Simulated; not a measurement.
# Cr, dhcp: geometry optimisation

Computed with DFT, RPBE, plane waves (420 eV) with PAW, scalar-relativistic. (PAW data from PBE, frozen cores regenerated.)

k-point mesh 14×14×4, Fermi-Dirac smearing 0.1 eV, no spin polarisation. Cell and atoms relax.

Starting structure:

```
Cr
1.0
     2.56926    0.00000    0.00000
    -1.28463    2.22504    0.00000
     0.00000    0.00000    8.39120
Cr
4
Direct
  0.00000 0.00000 0.00000
  0.00000 0.00000 0.50000
  0.33333 0.66667 0.25000
  0.66667 0.33333 0.75000
```

**Question.** What cell does the relaxation end in?

**Answer.** P6_3/mmc with a = 2.520 Å, c = 8.854 Å (c/a = 3.514); 12.17 Å³ per atom against 11.99 at the start (1.5 %).

**Question.** How much energy does the relaxation gain?

**Answer.** 19.9 meV per atom.

Path of the relaxation (the plane waves are chosen anew near the end, which can shift the energy a little):

```csv
step,E − E(final) (meV/atom),V (Å³/atom),P (GPa),max force (eV/Å)
0,19.95,11.993,3.10,0.000
1,14.35,12.133,0.42,0.000
2,4.50,12.430,-4.66,0.000
3,1.87,12.292,-2.37,0.000
4,0.40,12.161,0.06,0.000
5,0.40,12.163,0.00,0.000
6,0.01,12.163,0.10,0.000
7,0.00,12.169,0.01,0.000
8,0.00,12.169,0.01,0.000
```

Spin polarisation is off here; a magnetic state may lie lower.

Time and hardware: the RPBE relaxation behind this (4 atoms in its input) took 30 s on 2 threads (processor not recorded). The program was a development build.
